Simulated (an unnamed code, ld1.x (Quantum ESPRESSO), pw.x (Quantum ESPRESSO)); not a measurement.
**Equation-of-state test of one TM potential (Pt (Z = 78))**

```
Element                 : Pt (Z = 78)
Generator               : ld1.x (Quantum ESPRESSO) 7.5
Type                    : norm-conserving Troullier–Martins (Kleinman–Bylander form)
Functional              : PBEsol
Relativity              : scalar-relativistic
Frozen core             : [Xe] 4f14
Valence charge          : 10
Reference configuration : 5d9 6s1 6p0
Partial waves           : 6p (bound, empty): rc 3.90 bohr; 5d (bound): rc 2.20 bohr; 6s (bound): rc 1.80 bohr
Local potential         : the s channel
Core correction         : none
```

Crystal test: sc Pt in pw.x 7.5, no spin, 13³ k-points, Fermi–Dirac smearing 0.01 Ry, cutoffs 75/300 Ry. The reference is all-electron LAPW (unnamed code) with the same functional, mesh and smearing; V0 and B0 come from Birch–Murnaghan fits to the pressures at five volumes. Errors are pseudo minus all-electron; Δ is the rms difference of the E(V) curves that follow from these fits, minima aligned, over ±6 % about the mean V0. Mesh and smearing are coarse, so the numbers serve the comparison and aren't converged zero-temperature values; the lattice is a test structure that the element need not adopt.

| V (Å³/atom) | P all-electron (GPa) | P pseudo (GPa) |
| --- | --- | --- |
| 16.490 | 12.38 | 24.82 |
| 16.924 | 5.58 | 16.70 |
| 17.358 | -0.22 | 9.73 |
| 17.792 | -5.17 | 3.75 |
| 18.226 | -9.37 | -1.36 |

All-electron: a0 = 2.588 Å (V0 = 17.34 Å³/atom), B0 = 215.1 GPa.

Pseudopotential: mean pressure error (GPa): +10.09; a0 (Å): 2.626; a0 error (%): +1.45; B0 error (%): -4.2; Δ (meV/atom): 35.4. The largest radius (3.90 bohr) exceeds half the bond length (2.45 bohr), so the spheres overlap, which is one possible source of error among others. This is a poor potential for the solid.

Problem. At the middle volume, how do free energy and pressure move when the wave cutoff is lowered (ecutrho kept at four times it)?

Solution.

```tsv
cutoff (Ry)	shift of F (meV/atom)	shift of P (GPa)
34	+345.7	-22.62
45	+22.6	-0.26
60	+12.3	-0.22
```

The run at the middle volume (84 k-points, 7 iterations) took about 23 s on one core of a shared host (Neoverse-N1, 64 threads, 124 GiB, load 59).
